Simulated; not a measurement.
Method: DFT PBE, scalar-relativistic, plane waves, PAW. The screen uses 420 eV, coarse Γ-centred meshes (up to 0.6 Å⁻¹ on the start cell), Gaussian smearing of 0.15 eV, tolerances of 0.08 eV/Å and 0.8 GPa and 16 steps at most, with the symmetry of each start kept. No spin polarisation. Energies are free energies per atom, good to about 0.1 eV/atom between metallic cells, end volumes are rough, and groups of ends are read at 0.1 Å.

The elements of In2SiH2 can share one set of fixed sites in P6/mmm (No. 191) in more than one way. Two unrelaxed cells with guessed sizes:

First order: In on 2d; Si on 1b; H on 2c.

```
CELL_PARAMETERS angstrom
5.05105 0.00000 0.00000
-2.52553 4.37434 0.00000
0.00000 0.00000 4.34790
ATOMIC_POSITIONS crystal
In 0.33333 0.66667 0.50000
In 0.66667 0.33333 0.50000
Si 0.00000 0.00000 0.50000
H 0.33333 0.66667 0.00000
H 0.66667 0.33333 0.00000
```

Second order: In on 2c; Si on 1b; H on 2d.

```
CELL_PARAMETERS angstrom
4.53905 0.00000 0.00000
-2.26952 3.93093 0.00000
0.00000 0.00000 5.49014
ATOMIC_POSITIONS crystal
In 0.33333 0.66667 0.00000
In 0.66667 0.33333 0.00000
Si 0.00000 0.00000 0.50000
H 0.33333 0.66667 0.50000
H 0.66667 0.33333 0.50000
```

Problem. Which choice of sites is favoured after relaxing, and by what margin per atom?

Solution. The first ends lower, by about 0.46 eV/atom. Both keep their space group. The first ends at 18.1 Å³/atom with a = 5.248 Å, c = 3.784 Å. In has 2 H at 1.89 Å, 3 In at 3.03 Å and 3 Si at 3.03 Å; Si is surrounded by 6 In at 3.03 Å; H is surrounded by 2 In at 1.89 Å. The second ends at 17.4 Å³/atom with a = 4.646 Å, c = 4.655 Å. Around In lie 2 H at 2.33 Å and 3 In at 2.68 Å; Si has 6 H at 2.68 Å (long contacts); H has 2 In at 2.33 Å, 3 Si at 2.68 Å and 3 H at 2.68 Å. The lowest end of the whole screen lies 0.32 eV/atom under the better of the two.

With hydrogen, zero-point motion can shift such differences by 10 meV/atom or more. Both are trial structures, held by their symmetry.

Time and hardware: of two of the runs behind this (PBE cell relaxation; inputs of 5 atoms), the shorter needed 7.1 s of wall time and the longer 8.4 s, on one thread of Arm Neoverse V1. Launch command: `dft run input.yaml --threads 1 --pin off --max-ram 2560MiB --backend cpu --events-out ev --progress --plain --runs-dir out`. The hosts were shared with other jobs. The program was a development build.
